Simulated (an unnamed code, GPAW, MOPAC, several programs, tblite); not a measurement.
Many methods on one cell: TiSSe (Janus 1T monolayer)

A free-standing Janus 1T monolayer of TiSSe, relaxed with r2SCAN in the unnamed code, was computed with several methods. In-plane lattice: a = 3.488 Å, b = 3.488 Å, γ = 120.0°; thickness between the outer nuclei 2.92 Å. Ti is surrounded by 3 S at 2.41 Å and 3 Se at 2.57 Å; S is surrounded by 3 Ti at 2.41 Å; Se is surrounded by 3 Ti at 2.57 Å. All values are calculated for a non-magnetic cell, which may be hypothetical.

```cif
data_structure
_symmetry_space_group_name_H-M 'P 1'
_symmetry_Int_Tables_number 1
_cell_length_a 3.4884
_cell_length_b 3.4884
_cell_length_c 30.3017
_cell_angle_alpha 90.000
_cell_angle_beta 90.000
_cell_angle_gamma 120.000
_cell_volume 319.33
loop_
_atom_site_label
_atom_site_type_symbol
_atom_site_fract_x
_atom_site_fract_y
_atom_site_fract_z
_atom_site_occupancy
Ti1 Ti 0.00000 0.00000 0.29995 1
S1 S 0.33333 0.66667 0.34369 1
Se1 Se 0.66667 0.33333 0.24739 1
```
Two periodic directions, a and b.

Gaps and times are for a single point on this cell. Times are rough, from shared hosts (Arm Neoverse V1), and each method has its own mesh and cell size. PM7 (MOPAC): levels, charges or heat of formation failed a check of plausibility, so no values are given. PM6 (MOPAC), PM7 (MOPAC), GFN1-xTB (tblite), GFN2-xTB (tblite) treat a cluster of cells at its zone centre, which samples few k points: where these miss a band edge, the gap comes out too large for that reason alone. Gaps from k meshes are read at a limited set of points (mesh, symmetry points, PBE's band edges), so each method's own least gap may be somewhat smaller. xTB and the PM methods were fitted mostly to molecules, and can miss a solid's gap by electronvolts. Minimal bases can be far off for gaps. d marks a direct gap, i an indirect one (no mark: not told apart), a dash a value that wasn't computed or didn't pass its checks.

```csv
method,kind,gap (eV),atoms computed,processor time
GFN1-xTB (tblite),tight binding,0.04,27,–
GFN2-xTB (tblite),tight binding,0.10,27,–
light PBE (260 eV and a coarse mesh),light plane-wave,overlap 0.19,3,4.2 s
PM7 (MOPAC),semi-empirical,–,27,–
PBE/single zeta (GPAW),small basis,0.05 i,3,–
PBE,semilocal,overlap 0.21,3,17 s
PM6 (MOPAC),semi-empirical,4.45,27,–
r2SCAN,semilocal,overlap 0.01,3,48 s
```

With PBE and r2SCAN the bands overlap or touch, or nearly. Semilocal functionals can close a real gap, so this doesn't show a metal; small gaps of other methods may in turn close between the points read or with spin-orbit coupling, and the solid may be a semimetal.

The runs are scalar-relativistic, without spin-orbit coupling.
